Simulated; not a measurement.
# Strain and the gap of BeBr2 (CdCl2 type)

BeBr2 in the CdCl2-type structure, relaxed with r2SCAN+rVV10 in a PAW code. Space group R-3m (No. 166), trigonal; a = 3.486 Å, c = 18.339 Å in the conventional setting, 21.44 Å³ an atom. Around Be lie 6 Br at 2.43 Å; around Br lie 3 Be at 2.43 Å.

The axes x, y and z are those of this cell:
```
CELL_PARAMETERS angstrom
1.74279 1.00620 6.11286
-1.74279 1.00620 6.11286
0.00000 -2.01240 6.11286
ATOMIC_POSITIONS crystal
Be 0.00000 0.00000 0.00000
Br 0.25883 0.25883 0.25883
Br 0.74117 0.74117 0.74117
```

Unstrained: With r2SCAN the valence top lies at k = (0.224, 0.352, 0.352) and the conduction bottom at F, 4.502 eV higher; the smallest vertical gap, at F, is 4.931 eV. The HSE06 gap is indirect, 5.022 eV (k = (0.224, 0.352, 0.352) to F), below the direct gap of 5.472 eV at F. Meshes: r2SCAN 8×8×8, HSE06 6×6×6. Strains are changes of length per length, and xy shears are angles. After each strain the atoms were relaxed again with r2SCAN+rVV10 within the symmetry that the strain leaves, so tilts or polar shifts that break it weren't tested; points keep the names that they have in the unstrained zone. No spin polarisation. The prototype was imposed, so other structures may be more stable.

Changes of the least gap in eV (an overlap counts as a negative gap):
```tsv
strain	volume change (%)	space group	r2SCAN	HSE06
xy shear, engineering strain (angle) +4.07 %	0.0	P-1	-0.123	-0.128
```

Xy shear, engineering strain (angle) +4.07 %. HSE06: the gap goes from 5.022 to 4.894 eV (-0.128 eV); the edges go from (0.224, 0.352, 0.352) → F to (0.229, 0.372, 0.370) → F.

Spin-orbit coupling is left out.

Where an edge lies off the special points, it is a point of the mesh or the k point where a search put PBE's edge or least direct gap, reused for the other functionals, whose own edges may lie a little apart.

Coordinates of k points refer to the reciprocal vectors of the primitive cell of the runs.

Time and hardware: 8 timed runs behind this (inputs of 3 atoms) needed 1.8 s to 3.6 min of wall time each (median 21 s), on 2 to 4 threads of Arm Neoverse V2 (where recorded). Of these: PBE band structure, 1.8 s on 2 threads; r2SCAN single point (2 runs), 4 to 14 s each on 2 to 4 threads; r2SCAN+rVV10 relaxation, 27 s on 2 threads; HSE06 single point (2 runs), 88 s to 3.6 min each on 2 to 4 threads. Each time covers all that its run computed. Some hosts were shared, so the times are rough. The program was a development build.
